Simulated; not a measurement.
Theory: DFT PBE, scalar-relativistic, plane waves, PAW. Settings: cutoff 420 eV, Γ-centred meshes spaced at most about 0.3 Å⁻¹, and about 0.25 Å⁻¹ or finer for metals (2π included), Gaussian smearing. No spin polarisation.

All energies are static (0 K, no zero-point motion).

Question: Order these relaxed structures of GaTe3S by energy, lowest first, with the energy over the lowest of them.
A. Space group Pm-3m (No. 221), cubic, a = 5.336 Å. Ga is surrounded by 12 Te at 3.77 Å (long against the sum of covalent radii); around Te lie 2 S at 2.67 Å, 4 Ga at 3.77 Å and 8 Te at 3.77 Å; around S lie 6 Te at 2.67 Å.
B. Space group Pmmm (No. 47), orthorhombic, a = 3.748 Å, b = 4.587 Å, c = 7.714 Å. Ga has 2 S at 2.29 Å and 4 Te at 2.93 Å; Te on a site of symmetry mmm is surrounded by 8 Te at 3.37 Å, 2 Te at 3.75 Å and 2 S at 3.86 Å; Te on a site of symmetry mm2 has 2 Ga at 2.93 Å, 5 Te at 3.21–3.37 Å, 4 S at 3.72 Å and 2 Te at 3.75 Å; S has 2 Ga at 2.29 Å, 10 Te at 3.72–3.86 Å and 2 S at 3.75 Å.

Answer: B (0 meV/atom), A (149 meV/atom). Forms: B Pmmm; A antiperovskite type, Pm-3m. Counting Ga or Te atoms around S (for each partner element, those within 1.25 times its shortest distance or 1.15 times the sum of covalent radii, where it is the nearest in units of that sum or under 1.3): B has S 2; A has S 6. Both come from invented guesses. The lowest form computed isn't among them: it has space group P4mm (No. 99), 34.2 Å³/atom and lies 79 meV/atom below the best shown. Even the lowest of the cells shown lies +0.22 eV/atom against the elements.

Spin–orbit coupling, which can matter for Te, is left out. In Pmmm, Pm-3m an odd number of electrons in the primitive cell allows no gap without spin; a larger cell or a magnetic state could open one. Cells relaxed within their symmetry can be saddle points. Some types were kept out of the candidates beforehand, so the set may lack a known form.
